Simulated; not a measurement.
Below is a relaxed structure of MnCl2. The cell was found from a structure generator's guess, not taken from experiment.

Method: DFT PBE, scalar-relativistic, plane waves, PAW. Cutoff 420 eV, Γ-centred mesh, Gaussian smearing, collinear spin.

```yaml
crystal:
  lattice:
    - [4.82129, 0.00000, 0.00000]
    - [0.00000, 4.82129, 0.00000]
    - [0.00000, 0.00000, 6.20374]
  atoms:
    - { symbol: Mn, position: [0.00000, 0.00000, 0.00000] }
    - { symbol: Cl, position: [0.50000, 0.00000, 0.00000] }
    - { symbol: Cl, position: [0.00000, 0.50000, 0.00000] }
```

Formation energies are uncorrected and refer to the elements' standard structures at the same level (Cl₂ as a molecule).

(1) Find its symmetry and describe it.

(2) How far does it lie from the elements in energy?

(3) Is it a metal?

(4) Which magnetic moments does it keep?

(5) From what recipe could a structure generator have reached it?

Results:

(1) P4/mmm (No. 123). Conventional cell: a = 4.821 Å, c = 6.204 Å. Mn has 4 Cl at 2.41 Å; Cl has 2 Mn at 2.41 Å.

(2) −0.793 eV/atom. Whether it is stable depends on the other phases of the system, which aren't compared here.

(3) No, the gap on the 8×8×6 mesh is 0.16 eV.

(4) 1.67 μB per atom net, the space between the atoms included; by site: Mn 4.3 μB.

(5) One such recipe: ordered vacancies on the anion sites of rhenium trioxide (P4/mmm, No. 123). Other recipes can lead to the same cell.

The last run used collinear spin, an 8×8×6 mesh (in the run's order of axes) for its 3-atom cell and Gaussian smearing of 0.01 eV. No dispersion correction is applied, so the spacing and binding between layers, chains or molecules are poorly described. Kohn–Sham gaps at this level usually fall short of measured ones. No Hubbard U is applied to the 3d shell of Mn. The magnetic state reached may not be the lowest. Small gaps are read on the mesh alone, and bands can cross between its points. A structure relaxed within its symmetry needn't be a true minimum.

Wall time of the runs with 3 atoms in the input, where recorded: PBE single point, 12 s; PBE cell relaxation (2 runs), 57 s to 7.3 min each. They ran on one thread of Arm Neoverse V1. Launch command: `dft run input.yaml --threads 1 --pin off --max-ram 2048MiB --backend cpu --events-out ev --progress --plain --runs-dir out`. This isn't a like-for-like benchmark. The hosts were shared, so the times are rough. The program was a development build.
